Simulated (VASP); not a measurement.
# Au: relaxation of the cell

Au, Im-3m (no. 229), 1 atom in the cell. PBE; PAW potentials Au_sv_GW (PBE set).

What the run is for: choice of potentials; Relaxation passes: 2.

## Input

INCAR.step1:
```
  ALGO = Normal
  EDIFF = 1E-7
  EDIFFG = -0.005
  ENCUT = 500
  GGA = PE
  GGA_COMPAT = False
  IBRION = 2
  ISIF = 3
  ISMEAR = 1
  LASPH = True
  LCHARG = False
  LREAL = False
  LWAVE = False
  NELM = 120
  NELMIN = 4
  NSW = 60
  PREC = Accurate
  SIGMA = 0.1
```

INCAR.step3, as INCAR.step1 but for:
```
- EDIFFG = -0.005
- IBRION = 2
- ISIF = 3
- NELMIN = 4
- NSW = 60
+ ISIF = 2
```

KPOINTS:
```
k-points
0
Gamma
  14 14 14
```

POSCAR.step1:
```
Au
1.0
   -1.6572690000      1.6572690000      1.6572690000
    1.6572690000     -1.6572690000      1.6572690000
    1.6572690000      1.6572690000     -1.6572690000
Au
1
Direct
    0.0000000000      0.0000000000      0.0000000000
```

Commands (each step's output is kept before the next begins):
```
cat potpaw_PBE.64/Au_sv_GW/POTCAR > POTCAR
cp INCAR.step1 INCAR
cp POSCAR.step1 POSCAR
mpirun -np 1 vasp_std > vasp.out
cp CONTCAR POSCAR
mpirun -np 1 vasp_std > vasp.out
cp CONTCAR POSCAR
cp INCAR.step3 INCAR
mpirun -np 1 vasp_std > vasp.out
```

## Result

- Volume (A^3): 17.753
- Pressure left (GPa): -0.01
- Ionic steps: 6
- SCF steps in all: 71

Ionic steps (each pass sets up its plane waves anew for its first cell):

| Pass | Step | Energy (eV) | Volume (A^3/atom) | Pressure (GPa) | SCF steps |
|---|---|---|---|---|---|
| 1 | 1 | -2.58543 | 18.2070 | -3.53 | 12 |
| 1 | 2 | -2.57879 | 17.1698 | 6.17 | 10 |
| 1 | 3 | -2.59022 | 17.7882 | -0.03 | 10 |
| 2 | 4 | -2.58585 | 17.7882 | -0.32 | 12 |
| 2 | 5 | -2.58580 | 17.6979 | 0.51 | 8 |
| 2 | 6 | -2.58589 | 17.7526 | 0.00 | 7 |

The volume after each pass is 17.7882, 17.7526 A^3/atom.

VASP 6.6.1 took 119 s on 1 core (AMD EPYC 9R45 (Zen 5)), a shared host.
